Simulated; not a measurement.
# Fe4N (Pm-3m): equation of state, part 2 of 3

Aim: the bulk modulus of Fe4N (Pm-3m) from energies at several volumes around the relaxed one.

DFT PBE, scalar-relativistic, plane waves, PAW. Earlier steps stand in the parts before.

### 3 At 1.020 of the relaxed volume

File input.yaml:

```yaml
crystal:
  lattice:
    - [3.8124642245, 0.0, 0.0]
    - [0.0, 3.8124642245, 0.0]
    - [0.0, 0.0, 3.8124642245]
  atoms:
    - { symbol: Fe, position: [0.5, 0.0, 0.0], spin: 2.38 }
    - { symbol: Fe, position: [0.0, 0.5, 0.0], spin: 2.38 }
    - { symbol: Fe, position: [0.0, 0.0, 0.5], spin: 2.38 }
    - { symbol: Fe, position: [0.5, 0.5, 0.5], spin: 3.29 }
    - { symbol: "N", position: [0.0, 0.0, 0.0] }
basis:
  ecutwfc: 420
  ecutrho_ratio: 4
kpoints:
  mp_grid: { grid: [10, 10, 10] }
hamiltonian:
  xc: pbe
scf:
  occupations: { method: gaussian, width: 0.05 }
output:
  forces: true
  stress: true
  eigenvalues: true
  populations: true
magnetization:
  spin_polarized: true
```

On the command line:

```
$ dft run input.yaml --threads 2 --pin off --max-ram 5120MiB --backend cpu --events-out ev --progress --plain --runs-dir out
```

The program printed:

```text
Warning: RAYON_NUM_THREADS=2 ignored (pool sized by the plan → 2); use --threads N
Engine: dft, aarch64-unknown-linux-gnu
Pseudopotentials: kind: paw
Pseudopotential: Fe, paw, valence charge 16, recommended cutoff 420 eV (normal), Fe.paw
Pseudopotential: N, paw, valence charge 5, recommended cutoff 420 eV (normal), N.paw
Functional definition: PBE
  parameter kappa = 0.804
  parameter beta = 0.06672455060314922
  exchange = pbe_x(kappa = kappa, mu = beta*pi^2/3)
  correlation = pbe_c(beta = beta)
Crystal: 5 atoms, lattice volume = 55.414 Å³
Basis set: ecut = 420 eV, 1045 PW (Γ), exchange–correlation on 54×54×54 points (8 copies of the dense FFT grid, shifted against one another)
Bands: 48, of which v1, the nominal top of the filled ones, is band 35 counted from 1 (34 counted from 0)
Symmetry: 48 space group operations
Space group: Pm-3m (ITA 221), of the structure as read, at distance tolerance 3.8e-5 Å
Magnetic group: BNS 221.92 (UNI 1594), of the structure as read, at distance tolerance 3.8e-5 Å
k-points: 56 of 1000
Non-local potential: Fe, projectors of the file, l = 0: 3, l = 1: 2, l = 2: 3, l = 3: 1
Non-local potential: N, projectors of the file, l = 0: 2, l = 1: 2, l = 2: 1
PAW form: soft (Blöchl's): semilocal exchange-correlation on the pseudo side does not see the compensation charge
PAW one-centre angular grid: Fe, 590 points (default); XC on 64 Gauss nodes
PAW one-centre angular grid: N, 110 points (default); XC on 64 Gauss nodes
Initial density: superposition of atomic densities (chi_scale 0.1, normalization cell, long waves kept (reshape's long-wave potential 0.02 eV rms))
Starting moments: Σ|m| = 10.43 μB on 4 of 5 sites
Initial wavefunctions: pseudopotential atomic-orbital guess
Functional: x = pbe(κ = 0.804, μ = 0.2195149727645171), c = pbe(β = 0.06672455060314922)
iter 1 solved again at ethr=2.50e-3 eV; its pass at ethr=3.10e-3 eV (dr2=1.73e0 eV) is discarded
SCF iter   1: F=—  HF=-18303.663191 eV  |F-HF|=—  |Δ(HF+E_count)|=         —  Δρ=6.33e-2 (↑3.63e-2 ↓6.33e-2)  dr2=1.73e0  dr2_m=8.59e-1  M=10.166 μB ∫|m|=10.353 μB  β_m=0.30  ethr=2.50e-3  ⟨swp⟩=1.2  Hψ=23583  notcnv=0
Mixer restart at iter 1: flushing history
preconditioner: auto → Kerker (q_TF=auto, 2.830 Å⁻¹)  [metal: Δε(μ)=0.007 eV  Ē_g=8.249 eV  σ=0.050 eV  W_gap=0.08  n_scr=18 (ndim 8)  ℏωp=30.3 eV  f_vac=0.000  D(μ)=4.61/eV (n_scr^D=56)]
spin=Collinear: Kerker preconditioning applied to the charge; magnetization (m = ρ↑ − ρ↓) channel mixes plain (no charge-response kernel on spin).
SCF iter   2: F=—  HF=-18304.008296 eV  |F-HF|=—  |Δ(HF+E_count)|=   3.45e-1  Δρ=3.43e-2 (↑3.43e-2 ↓3.41e-2)  dr2=2.65e-1  dr2_m=4.99e-1  M=10.194 μB ∫|m|=10.427 μB  β_m=0.50  ethr=2.50e-3  ⟨swp⟩=2.1  Hψ=6949  notcnv=0  defer=1
SCF iter   3: F=—  HF=-18305.644241 eV  |F-HF|=—  |Δ(HF+E_count)|=    1.64e0  Δρ=1.20e-2 (↑1.20e-2 ↓8.81e-3)  dr2=6.54e-2  dr2_m=4.06e-2  M=10.116 μB ∫|m|=10.439 μB  β_m=0.56  ethr=3.84e-4  ⟨swp⟩=3.2  Hψ=11062  notcnv=0  defer=236
SCF iter   4: F=—  HF=-18306.034776 eV  |F-HF|=—  |Δ(HF+E_count)|=   3.91e-1  Δρ=8.88e-3 (↑5.42e-3 ↓8.88e-3)  dr2=7.96e-2  dr2_m=7.88e-3  M=10.082 μB ∫|m|=10.458 μB  β_m=0.73  ethr=9.48e-5  ⟨swp⟩=2.4  Hψ=8986  notcnv=0  defer=434
SCF iter   5: F=—  HF=-18306.090104 eV  |F-HF|=—  |Δ(HF+E_count)|=   5.53e-2  Δρ=5.21e-3 (↑4.86e-3 ↓5.21e-3)  dr2=4.32e-2  dr2_m=2.93e-3  M=10.066 μB ∫|m|=10.458 μB  β_m=0.83  ethr=9.48e-5  ⟨swp⟩=2.2  Hψ=7714  notcnv=0  defer=433
SCF iter   6: F=—  HF=-18306.099321 eV  |F-HF|=—  |Δ(HF+E_count)|=   9.22e-3  Δρ=2.14e-3 (↑2.03e-3 ↓2.14e-3)  dr2=5.20e-3  dr2_m=2.19e-4  M=10.056 μB ∫|m|=10.456 μB  β_m=0.73  ethr=6.25e-5  ⟨swp⟩=2.5  Hψ=9060  notcnv=0  defer=432
SCF iter   7: F=—  HF=-18306.097625 eV  |F-HF|=—  |Δ(HF+E_count)|=   1.70e-3  Δρ=1.02e-3 (↑4.63e-4 ↓1.02e-3)  dr2=4.01e-4  dr2_m=1.51e-4  M=10.059 μB ∫|m|=10.462 μB  β_m=0.85  ethr=7.54e-6  ⟨swp⟩=2.0  Hψ=9189  notcnv=0  defer=431
SCF iter   8: F=—  HF=-18306.097917 eV  |F-HF|=—  |Δ(HF+E_count)|=   2.92e-4  Δρ=5.49e-4 (↑1.54e-4 ↓5.49e-4)  dr2=1.62e-4  dr2_m=3.55e-5  M=10.059 μB ∫|m|=10.463 μB  β_m=0.92  ethr=5.81e-7  ⟨swp⟩=2.1  Hψ=7392  notcnv=0  defer=431
SCF iter   9: F=—  HF=-18306.097954 eV  |F-HF|=—  |Δ(HF+E_count)|=   3.71e-5  Δρ=1.13e-4 (↑6.47e-5 ↓1.13e-4)  dr2=5.12e-6  dr2_m=1.51e-6  M=10.060 μB ∫|m|=10.464 μB  β_m=0.96  ethr=2.35e-7  ⟨swp⟩=2.1  Hψ=7985  notcnv=0  defer=431
SCF iter  10: F=—  HF=-18306.098122 eV  |F-HF|=—  |Δ(HF+E_count)|=   1.68e-4  Δρ=7.10e-5 (↑5.23e-5 ↓7.10e-5)  dr2=5.58e-6  dr2_m=1.26e-7  M=10.060 μB ∫|m|=10.464 μB  β_m=0.98  ethr=7.41e-9  ⟨swp⟩=2.0  Hψ=8926  notcnv=0  defer=431
SCF iter  11: F=—  HF=-18306.098122 eV  |F-HF|=—  |Δ(HF+E_count)|=   3.66e-7  Δρ=6.18e-6 (↑6.18e-6 ↓5.52e-6)  dr2=4.90e-8  dr2_m=3.08e-9  M=10.060 μB ∫|m|=10.464 μB  β_m=0.92  ethr=7.41e-9  ⟨swp⟩=2.0  Hψ=8051  notcnv=0  defer=431
SCF iter  12: F=-18306.098122 eV  HF=-18306.098122 eV  |F-HF|=7.26e-8  |Δ(HF+E_count)|=   2.70e-9  Δρ=6.98e-6 (↑5.10e-6 ↓6.98e-6)  dr2=7.45e-8  dr2_m=1.31e-9  M=10.060 μB ∫|m|=10.464 μB  ethr=7.10e-11  ⟨swp⟩=6.8  Hψ=21403  notcnv=0
SCF 1 converged in 12 iterations: F = -18306.098122 eV  dr2 = 7.45e-8
SCF converged after 12 iterations
Magnetization: 10.0596 μB (39.5298 up, 29.4702 down)
Absolute magnetization: 10.4643 μB (∫|ρ↑−ρ↓|, with the PAW one-centre terms)
Spin contamination: 0.1439 ħ² per cell (⟨S²⟩ above its minimum at these occupations)
Per-site moments (μB) at R_I (Å): [(2.2040826643296505, 0.7863207463031251), (2.204082664329651, 0.7863207463031251), (2.204082664329652, 0.7863207463031251), (2.998296761333184, 1.1120254637972133), (0.04328682328357556, 0.7863207463031251)]
Free energy (F): -18306.098122 eV
Harris-Foulkes:  -18306.098122 eV  (|F-HF|=7.26e-8)
Internal energy: -18306.093049 eV  (E = F + TS)
E sigma→0 (E₀):  -18306.095585 eV
Entropy (-TS):   -0.005073 eV (-1.015 meV/atom)
Fermi energy:    16.738253 eV
--- Per-component energies (eV) ---
  E_band       = -956.038675
  E_kinetic    = 1523.945861
  E_local      = -9099.740018  (includes V_loc(G=0)·N_el)
  E_nonlocal   = 928.936357
  E_hartree    = 3793.692717
  E_xc         = -527.906593
  E_vxc        = -678.719321  (∫ρ·V_xc dr)
  E_paw        = -5595.500336  (= ΣΔE_a)
  E_vpaw       = -1217.832613  (= ΣTr[D̂ρ^β])
  E_aug_tail   = 0.004207  (compensation charges beyond the density's cutoff)
  E_ewald      = -9329.525245
  E_smearing   = -0.005073  (= −TS)
  E_closure    = 0.000000  (closes the sum)
  Σ components = -18306.098122   (vs F -18306.098122, Δ=0.00e0)
--- Forces (eV/Å), atoms counted from 1 ---
  atom   1  Fe    -0.00000000    -0.00000000    -0.00000000
  atom   2  Fe     0.00000000     0.00000000    -0.00000000
  atom   3  Fe     0.00000000     0.00000000     0.00000000
  atom   4  Fe     0.00000000    -0.00000000     0.00000000
  atom   5  N     -0.00000000     0.00000000     0.00000000
  max |Σ_I F_I| component: 7.78e-29 eV/Å
--- Stress (GPa, compression-positive) ---
       -3.658826       0.000000       0.000000
        0.000000      -3.658826       0.000000
        0.000000       0.000000      -3.658826
  P = ⅓ Tr σ = -3.6588 GPa (-36.588 kbar)
--- Band table (eV; the first three rows and the last of 112) ---
  k-point 0 ↑: bands = ["-71.9942", "-71.7764", "-71.7449", "-71.7449", "-38.0575", "-38.0575", "-38.0575", "-37.9902", "-37.9902", "-37.9902", "-37.7200", "-37.7200", "-37.7200", "-37.7086", "-37.7086", "-37.7086", "-0.7552", "9.7900", "11.7082", "11.7082", "11.7082", "12.0496", "12.0496", "12.2402", "12.2402", "12.2402", "13.9133", "13.9133", "13.9133", "14.7885", "14.7885", "15.3768", "15.3768", "15.6764", "15.6764", "15.6764", "15.7530", "15.8632", "15.8632", "15.8632", "18.6684", "21.2313", "21.2313", "21.2313", "23.8431", "23.8431", "28.7779", "28.7779"]
  k-point 1 ↑: bands = ["-71.9942", "-71.7758", "-71.7456", "-71.7449", "-38.0559", "-38.0559", "-38.0553", "-37.9903", "-37.9903", "-37.9898", "-37.7205", "-37.7205", "-37.7201", "-37.7116", "-37.7095", "-37.7095", "-0.7089", "9.8338", "11.3790", "11.5192", "11.5192", "12.1060", "12.1211", "12.2750", "12.4336", "12.4336", "13.8713", "13.9548", "13.9548", "14.8036", "14.8449", "15.3546", "15.4066", "15.6765", "15.6889", "15.6889", "15.7137", "15.7657", "15.7657", "15.8632", "18.7491", "20.7294", "21.3751", "21.3751", "23.8747", "24.4575", "28.3396", "28.4915"]
  k-point 2 ↑: bands = ["-71.9939", "-71.7740", "-71.7476", "-71.7449", "-38.0518", "-38.0518", "-38.0498", "-37.9908", "-37.9908", "-37.9888", "-37.7217", "-37.7217", "-37.7204", "-37.7197", "-37.7120", "-37.7120", "-0.5833", "9.8092", "10.9141", "11.2282", "11.2282", "12.2291", "12.2632", "12.3761", "12.7421", "12.7421", "13.7515", "14.0622", "14.0622", "14.8308", "14.8463", "15.2879", "15.3899", "15.5130", "15.5130", "15.6058", "15.6767", "15.7290", "15.7290", "15.8631", "18.9546", "19.9762", "21.7559", "21.7559", "23.9758", "25.6227", "27.4013", "27.8376"]
  k-point 55 ↓: bands = ["-68.9747", "-68.9747", "-68.9747", "-68.5417", "-35.6029", "-35.3538", "-35.3538", "-35.0278", "-35.0278", "-35.0278", "-34.8703", "-34.8703", "-34.8703", "-34.6371", "-34.6371", "-34.6371", "1.0565", "8.9820", "8.9820", "8.9820", "13.3757", "14.7140", "14.7140", "14.7140", "16.0820", "16.0820", "16.0820", "16.3021", "16.3021", "16.3021", "16.5940", "16.5940", "18.0631", "18.0631", "18.0631", "18.3195", "18.3195", "18.3195", "18.5704", "18.5704", "20.3272", "20.3272", "20.3272", "22.8825", "26.7185", "26.7185", "26.7185", "26.8868"]
--- Löwdin populations: 5 sites ---
  site symbol       q [e]    m [muB]
     0     Fe     15.5921     2.3895
     1     Fe     15.5921     2.3895
     2     Fe     15.5921     2.3895
     3     Fe     15.6230     3.0175
     4      N      5.7503     0.1013
  spilling = 0.012327 (of n_electrons = 69.000000)
```

Wall time 32 s (2 threads of Arm Neoverse N1, shared host); peak memory 0.57 GiB.

Result: volume 11.083 Å³/atom, pressure -3.66 GPa, metallic, moments in the atoms' spheres Fe 2.20, 3.00 μB.

### 4 Volume × 0.960

File input.yaml:

```yaml
crystal:
  lattice:
    - [3.7361943911, 0.0, 0.0]
    - [0.0, 3.7361943911, 0.0]
    - [0.0, 0.0, 3.7361943911]
  atoms:
    - { symbol: Fe, position: [0.5, 0.0, 0.0], spin: 2.31 }
    - { symbol: Fe, position: [0.0, 0.5, 0.0], spin: 2.31 }
    - { symbol: Fe, position: [0.0, 0.0, 0.5], spin: 2.31 }
    - { symbol: Fe, position: [0.5, 0.5, 0.5], spin: 3.27 }
    - { symbol: "N", position: [0.0, 0.0, 0.0] }
basis:
  ecutwfc: 420
  ecutrho_ratio: 4
kpoints:
  mp_grid: { grid: [10, 10, 10] }
hamiltonian:
  xc: pbe
scf:
  occupations: { method: gaussian, width: 0.05 }
output:
  forces: true
  stress: true
  eigenvalues: true
  populations: true
magnetization:
  spin_polarized: true
```

On the command line:

```
$ dft run input.yaml --threads 2 --pin off --max-ram 5120MiB --backend cpu --events-out ev --progress --plain --runs-dir out
```

The program printed:

```text
Warning: RAYON_NUM_THREADS=2 ignored (pool sized by the plan → 2); use --threads N
[... 9 set-up lines as earlier in the session ...]
Crystal: 5 atoms, lattice volume = 52.154 Å³
Basis set: ecut = 420 eV, 1021 PW (Γ), exchange–correlation on 50×50×50 points (8 copies of the dense FFT grid, shifted against one another)
Bands: 48, of which v1, the nominal top of the filled ones, is band 35 counted from 1 (34 counted from 0)
[... 1 set-up line as earlier in the session ...]
Space group: Pm-3m (ITA 221), of the structure as read, at distance tolerance 3.7e-5 Å
Magnetic group: BNS 221.92 (UNI 1594), of the structure as read, at distance tolerance 3.7e-5 Å
k-points: 56 of 1000
[... 6 set-up lines as earlier in the session ...]
Starting moments: Σ|m| = 10.2 μB on 4 of 5 sites
[... 2 set-up lines as earlier in the session ...]
SCF iter   1: F=—  HF=-18303.416233 eV  |F-HF|=—  |Δ(HF+E_count)|=         —  Δρ=6.80e-2 (↑3.60e-2 ↓6.80e-2)  dr2=2.34e0  dr2_m=7.34e-1  M=9.821 μB ∫|m|=9.969 μB  β_m=0.30  ethr=3.10e-3  ⟨swp⟩=5.7  Hψ=17423  notcnv=0  defer=20
Mixer restart at iter 1: flushing history
preconditioner: auto → Kerker (q_TF=auto, 2.859 Å⁻¹)  [metal: Δε(μ)=0.008 eV  Ē_g=8.673 eV  σ=0.050 eV  W_gap=0.09  n_scr=18 (ndim 8)  ℏωp=31.3 eV  f_vac=0.000  D(μ)=4.65/eV (n_scr^D=56)]
spin=Collinear: Kerker preconditioning applied to the charge; magnetization (m = ρ↑ − ρ↓) channel mixes plain (no charge-response kernel on spin).
SCF iter   2: F=—  HF=-18303.555068 eV  |F-HF|=—  |Δ(HF+E_count)|=   1.39e-1  Δρ=3.55e-2 (↑3.40e-2 ↓3.55e-2)  dr2=3.01e-1  dr2_m=4.70e-1  M=9.905 μB ∫|m|=10.091 μB  β_m=0.46  ethr=3.10e-3  ⟨swp⟩=2.1  Hψ=7312  notcnv=0  defer=452
SCF iter   3: F=—  HF=-18305.314176 eV  |F-HF|=—  |Δ(HF+E_count)|=    1.76e0  Δρ=1.42e-2 (↑1.42e-2 ↓8.12e-3)  dr2=8.05e-2  dr2_m=4.24e-2  M=9.777 μB ∫|m|=10.039 μB  β_m=0.54  ethr=4.36e-4  ⟨swp⟩=2.9  Hψ=9465  notcnv=0  defer=454
SCF iter   4: F=—  HF=-18305.924667 eV  |F-HF|=—  |Δ(HF+E_count)|=   6.10e-1  Δρ=1.04e-2 (↑5.95e-3 ↓1.04e-2)  dr2=9.35e-2  dr2_m=9.94e-3  M=9.687 μB ∫|m|=9.999 μB  β_m=0.73  ethr=1.17e-4  ⟨swp⟩=3.0  Hψ=10111  notcnv=0  defer=447
SCF iter   5: F=—  HF=-18306.033060 eV  |F-HF|=—  |Δ(HF+E_count)|=   1.08e-1  Δρ=6.64e-3 (↑4.72e-3 ↓6.64e-3)  dr2=4.43e-2  dr2_m=5.27e-3  M=9.603 μB ∫|m|=9.936 μB  β_m=0.87  ethr=1.17e-4  ⟨swp⟩=2.4  Hψ=7777  notcnv=0  defer=448
SCF iter   6: F=—  HF=-18306.062385 eV  |F-HF|=—  |Δ(HF+E_count)|=   2.93e-2  Δρ=4.55e-3 (↑4.55e-3 ↓1.42e-3)  dr2=7.50e-3  dr2_m=2.18e-3  M=9.467 μB ∫|m|=9.815 μB  β_m=0.81  ethr=6.42e-5  ⟨swp⟩=2.3  Hψ=9215  notcnv=0  defer=448
SCF iter   7: F=—  HF=-18306.059017 eV  |F-HF|=—  |Δ(HF+E_count)|=   3.37e-3  Δρ=1.29e-3 (↑9.34e-4 ↓1.29e-3)  dr2=1.42e-3  dr2_m=8.63e-5  M=9.484 μB ∫|m|=9.832 μB  β_m=0.85  ethr=1.09e-5  ⟨swp⟩=2.0  Hψ=10034  notcnv=0  defer=450
SCF iter   8: F=—  HF=-18306.059499 eV  |F-HF|=—  |Δ(HF+E_count)|=   4.82e-4  Δρ=7.48e-4 (↑4.51e-4 ↓7.48e-4)  dr2=4.76e-4  dr2_m=5.97e-5  M=9.477 μB ∫|m|=9.827 μB  β_m=0.92  ethr=2.06e-6  ⟨swp⟩=1.8  Hψ=6281  notcnv=0  defer=450
SCF iter   9: F=—  HF=-18306.059521 eV  |F-HF|=—  |Δ(HF+E_count)|=   2.21e-5  Δρ=2.05e-4 (↑1.68e-4 ↓2.05e-4)  dr2=3.78e-5  dr2_m=1.03e-6  M=9.471 μB ∫|m|=9.821 μB  β_m=0.91  ethr=6.90e-7  ⟨swp⟩=2.0  Hψ=9027  notcnv=0  defer=450
SCF iter  10: F=—  HF=-18306.059363 eV  |F-HF|=—  |Δ(HF+E_count)|=   1.58e-4  Δρ=1.40e-4 (↑6.70e-5 ↓1.40e-4)  dr2=1.57e-5  dr2_m=8.27e-7  M=9.473 μB ∫|m|=9.823 μB  β_m=0.96  ethr=5.47e-8  ⟨swp⟩=2.0  Hψ=7491  notcnv=0  defer=450
SCF iter  11: F=—  HF=-18306.059364 eV  |F-HF|=—  |Δ(HF+E_count)|=   4.53e-7  Δρ=2.79e-5 (↑2.79e-5 ↓2.15e-5)  dr2=1.01e-7  dr2_m=2.43e-7  M=9.472 μB ∫|m|=9.822 μB  β_m=0.94  ethr=2.28e-8  ⟨swp⟩=2.0  Hψ=7373  notcnv=0  defer=450
SCF iter  12: F=—  HF=-18306.059364 eV  |F-HF|=—  |Δ(HF+E_count)|=   3.49e-8  Δρ=8.42e-6 (↑8.42e-6 ↓5.32e-6)  dr2=3.02e-8  dr2_m=1.57e-8  M=9.472 μB ∫|m|=9.822 μB  β_m=0.97  ethr=1.47e-10  ⟨swp⟩=2.0  Hψ=9087  notcnv=0  defer=450
SCF iter  13: F=-18306.059364 eV  HF=-18306.059364 eV  |F-HF|=4.13e-9  |Δ(HF+E_count)|=   4.92e-9  Δρ=2.23e-6 (↑1.25e-6 ↓2.23e-6)  dr2=5.29e-9  dr2_m=3.58e-10  M=9.472 μB ∫|m|=9.822 μB  ethr=4.37e-11  ⟨swp⟩=7.0  Hψ=20060  notcnv=0
SCF 1 converged in 13 iterations: F = -18306.059364 eV  dr2 = 5.29e-9
SCF converged after 13 iterations
Magnetization: 9.4719 μB (39.2359 up, 29.7641 down)
Absolute magnetization: 9.8222 μB (∫|ρ↑−ρ↓|, with the PAW one-centre terms)
Spin contamination: 0.1208 ħ² per cell (⟨S²⟩ above its minimum at these occupations)
Per-site moments (μB) at R_I (Å): [(2.0200404046540372, 0.770590093164375), (2.0200404046540372, 0.770590093164375), (2.020040404654035, 0.770590093164375), (2.9607867592298343, 1.089778960783406), (0.030676270714404385, 0.770590093164375)]
Free energy (F): -18306.059364 eV
Harris-Foulkes:  -18306.059364 eV  (|F-HF|=4.13e-9)
Internal energy: -18306.052135 eV  (E = F + TS)
E sigma→0 (E₀):  -18306.055749 eV
Entropy (-TS):   -0.007229 eV (-1.446 meV/atom)
Fermi energy:    17.948360 eV
--- Per-component energies (eV) ---
  E_band       = -874.971350
  E_kinetic    = 1533.564229
  E_local      = -8804.845706  (includes V_loc(G=0)·N_el)
  E_nonlocal   = 925.878906
  E_hartree    = 3684.689877
  E_xc         = -531.026007
  E_vxc        = -682.971574  (∫ρ·V_xc dr)
  E_paw        = -5594.339850  (= ΣΔE_a)
  E_vpaw       = -1215.977598  (= ΣTr[D̂ρ^β])
  E_aug_tail   = 0.002495  (compensation charges beyond the density's cutoff)
  E_ewald      = -9519.976079
  E_smearing   = -0.007229  (= −TS)
  E_closure    = -0.000000  (closes the sum)
  Σ components = -18306.059364   (vs F -18306.059364, Δ=0.00e0)
--- Forces (eV/Å), atoms counted from 1 ---
  atom   1  Fe     0.00000000    -0.00000000    -0.00000000
  atom   2  Fe     0.00000000     0.00000000     0.00000000
  atom   3  Fe     0.00000000    -0.00000000    -0.00000000
  atom   4  Fe     0.00000000    -0.00000000    -0.00000000
  atom   5  N      0.00000000     0.00000000    -0.00000000
  max |Σ_I F_I| component: 2.05e-28 eV/Å
--- Stress (GPa, compression-positive) ---
        7.610324       0.000000       0.000000
        0.000000       7.610324       0.000000
       -0.000000      -0.000000       7.610324
  P = ⅓ Tr σ = 7.6103 GPa (76.103 kbar)
--- Band table (eV; the first three rows and the last of 112) ---
  k-point 0 ↑: bands = ["-70.7191", "-70.4390", "-70.3969", "-70.3969", "-36.7914", "-36.7914", "-36.7914", "-36.7092", "-36.7092", "-36.7092", "-36.3567", "-36.3567", "-36.3567", "-36.3442", "-36.3442", "-36.3442", "-0.0323", "10.7505", "12.7008", "12.7008", "12.7008", "13.0965", "13.0965", "13.2908", "13.2908", "13.2908", "15.1419", "15.1419", "15.1419", "16.1053", "16.1053", "16.7656", "16.7656", "17.1160", "17.1160", "17.1160", "17.2066", "17.3013", "17.3013", "17.3013", "20.4115", "22.6800", "22.6800", "22.6800", "25.6726", "25.6726", "30.5714", "30.5714"]
  k-point 1 ↑: bands = ["-70.7190", "-70.4381", "-70.3979", "-70.3969", "-36.7895", "-36.7895", "-36.7888", "-36.7094", "-36.7094", "-36.7088", "-36.3574", "-36.3574", "-36.3569", "-36.3480", "-36.3453", "-36.3453", "0.0196", "10.7992", "12.3584", "12.5025", "12.5025", "13.1578", "13.1705", "13.3291", "13.4975", "13.4975", "15.0948", "15.1863", "15.1863", "16.1213", "16.1728", "16.7415", "16.7853", "17.1161", "17.1247", "17.1247", "17.1623", "17.1898", "17.1898", "17.3011", "20.4855", "22.2066", "22.8425", "22.8425", "25.7021", "26.2813", "30.1360", "30.2855"]
  k-point 2 ↑: bands = ["-70.7186", "-70.4357", "-70.4006", "-70.3969", "-36.7843", "-36.7843", "-36.7820", "-36.7102", "-36.7102", "-36.7077", "-36.3589", "-36.3589", "-36.3580", "-36.3573", "-36.3483", "-36.3483", "0.1607", "10.7725", "11.8710", "12.1941", "12.1941", "13.2879", "13.3289", "13.4404", "13.8344", "13.8344", "14.9605", "15.3008", "15.3008", "16.1656", "16.1684", "16.6700", "16.7482", "16.9061", "16.9061", "17.0409", "17.1164", "17.1526", "17.1526", "17.3008", "20.6841", "21.4776", "23.2689", "23.2689", "25.7972", "27.4801", "29.1943", "29.6250"]
  k-point 55 ↓: bands = ["-67.8394", "-67.8394", "-67.8394", "-67.3066", "-34.5879", "-34.2740", "-34.2740", "-33.8871", "-33.8871", "-33.8871", "-33.6907", "-33.6907", "-33.6907", "-33.4002", "-33.4002", "-33.4002", "1.9920", "9.7116", "9.7116", "9.7116", "14.3634", "15.7350", "15.7350", "15.7350", "17.3051", "17.3051", "17.3051", "17.3874", "17.3874", "17.3874", "17.7179", "17.7179", "19.3346", "19.3346", "19.3346", "19.5762", "19.5762", "19.5762", "19.8615", "19.8615", "21.7845", "21.7845", "21.7845", "24.5867", "28.5646", "28.5646", "28.5646", "28.6563"]
--- Löwdin populations: 5 sites ---
  site symbol       q [e]    m [muB]
     0     Fe     15.6243     2.2035
     1     Fe     15.6243     2.2035
     2     Fe     15.6243     2.2035
     3     Fe     15.6263     2.9909
     4      N      5.6778     0.0740
  spilling = 0.011927 (of n_electrons = 69.000000)
```

It took 32 s on 2 threads of Arm Neoverse N1, shared host; peak memory 0.56 GiB.

Result: volume 10.431 Å³/atom, pressure 7.61 GPa, no gap, moments in the atoms' spheres Fe 2.02, 2.96 μB.

(Part 2 of 3 ends here.)
